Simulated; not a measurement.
Computed with an electronic-structure code, DFT PBE, scalar-relativistic, plane waves, PAW, and for the lanthanide a 4f-in-core norm-conserving potential. Cutoff 770 eV, Γ-centred meshes of about 0.25 Å⁻¹ or finer for metals and 0.3 Å⁻¹ for insulators (2π included), Gaussian smearing. No spin polarisation.

Relaxed structures of Er4Br, with energies over the first row. Coordination counts Er atoms around Br (those within 1.25 times the shortest such distance or 1.15 times the sum of covalent radii, 1.27 where that leaves under three).

```csv
#,form,sites,V (Å³/atom),coordination,ΔE (meV/atom)
1,Cmmm,"Er 4j, 4g; Br 2c",29.9,Br 6,0
2,I4/m,Er 8h; Br 2a,30.5,Br 4,162
```

A further structure, relaxed alike:

Space group I4/mmm (No. 139). a = 5.613 Å, b = 5.613 Å, c = 9.371 Å, α = 90.00°, β = 90.00°, γ = 90.00°
| atom | site | symmetry | x | y | z |
| --- | --- | --- | --- | --- | --- |
| Er | 4c | mmm. | 0.0000 | 0.5000 | 0.0000 |
| Er | 4e | 4mm | 0.0000 | 0.0000 | 0.2047 |
| Br | 2b | 4/mmm | 0.5000 | 0.5000 | 0.0000 |

Q: Place it among the others.

A: It falls between rows 1 and 2, 68 meV/atom above row 1, with space group I4/mmm (No. 139) and 29.5 Å³/atom. Counting Er atoms around Br, this cell and row 1 both have Br 6. Er on a site of symmetry mmm has 2 Br at 2.81 Å, 4 Er at 3.40 Å and 8 Er at 3.94–3.97 Å; Er on a site of symmetry 4mm has 1 Br at 2.77 Å, 4 Er at 3.40 Å and 9 Er at 3.84–4.06 Å; Br is surrounded by 6 Er at 2.77–2.81 Å.

Cells relaxed within their symmetry can be saddle points.

The lanthanide is trivalent by construction, without f bands, f moments or other valences.

Wall times, where recorded: PBE cell relaxation (3 runs, 5 atoms), 5.2 to 5.8 min each on one thread; PBE phonon run, 16 min on 3 threads. They ran on Intel Xeon Platinum 8259CL (Skylake/Cascade Lake). Launch command of the longest: `dft run input.yaml --threads 3 --pin off --max-ram 8448MiB --backend cpu --events-out ev --progress --plain --runs-dir out`. This isn't a like-for-like benchmark. The hosts were shared with other jobs. The program was a development build.
